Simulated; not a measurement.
ZnBr2 built on the CdCl2 prototype, relaxed with r2SCAN+rVV10, was run under altered settings. All numbers are computed, without spin polarisation but where a row says otherwise.

```yaml
crystal:
  lattice:
    - [1.86494, 1.07672, 6.21496]
    - [-1.86494, 1.07672, 6.21496]
    - [0.00000, -2.15345, 6.21496]
  atoms:
    - { symbol: Zn, position: [0.00000, 0.00000, 0.00000] }
    - { symbol: Br, position: [0.25424, 0.25424, 0.25424] }
    - { symbol: Br, position: [0.74576, 0.74576, 0.74576] }
```

The base run's other keys:
```yaml
kpoints:
  mp_grid: { grid: [4, 4, 4] }
hamiltonian:
  xc: hse06
scf:
  occupations: { method: fixed }
  n_extra_bands: 4
```

It takes 14 iterations with 1455 plane waves at 420 eV and 13 k points, and leaves a mean stress of +1.59 GPa. The gap over this mesh is 4.474 eV.

Outcomes, with energy and stress as changes against the base:
```
                                    setting        outcome  ΔF (meV/atom)  Δ mean stress (GPa)  gap on the mesh (eV)  iterations
PBE hybrid, exx coeff 1.5, omega 0.2078 1/Å        refused              –                    –                     –           –
                       hamiltonian.xc: hiss        refused              –                    –                     –           –
                  hamiltonian.xc: cam_b3lyp      converged              –                 +0.5                 7.239          17
            kpoints.mp_grid.grid: [0, 4, 4]        refused              –                    –                     –           –
                          basis.ecutwfc: 40  not converged              –                    –                     –         178
```
A dash marks a value that wasn't obtained or can't be compared. Stress is positive in compression.

- PBE hybrid, exx coeff 1.5, omega 0.2078 1/Å. It is rejected at once. Error: invalid value for `hamiltonian.xc.exx.coeff`: must be finite and in (0, 1]; got 1.5
- hamiltonian.xc: hiss. The program doesn't start. Error: inconsistent input (scf.exx.singularity, hamiltonian.xc): left to auto with a screened hybrid — auto would keep the own limit of the kernel of several ranges that all end (none), and with it the interaction's periodic images, which move energies and levels by what the mesh and the cell leave; type `singularity […]
- hamiltonian.xc: cam_b3lyp. The mean stress moves by +0.5 GPa and the gap on the mesh by +2.765 eV (to 7.239). It's another functional on the same cell, so totals aren't comparable.
- kpoints.mp_grid.grid: [0, 4, 4]. The program doesn't start. Error: invalid value for `kpoints.mp_grid.grid`: each dimension must be in 1..=255
- basis.ecutwfc: 40. The calculation stopped without meeting its thresholds. It stopped after 178 iterations; the base needs 14. Nothing that it printed is a property of the solid. Error: did not converge after 80 iterations: exchange_consistency = 1.01e-4 (threshold 1.00e-6), from trace_gap_ev = 0.00e0 and orbital_symmetrization_band_energy_change_ev = 1.01e-4 […]

Spin-orbit coupling is left out.

The program warns that its thresholds are loose for a hybrid's stress.

The meshes of the hybrids are coarse, so their gaps aren't converged to the digits shown.
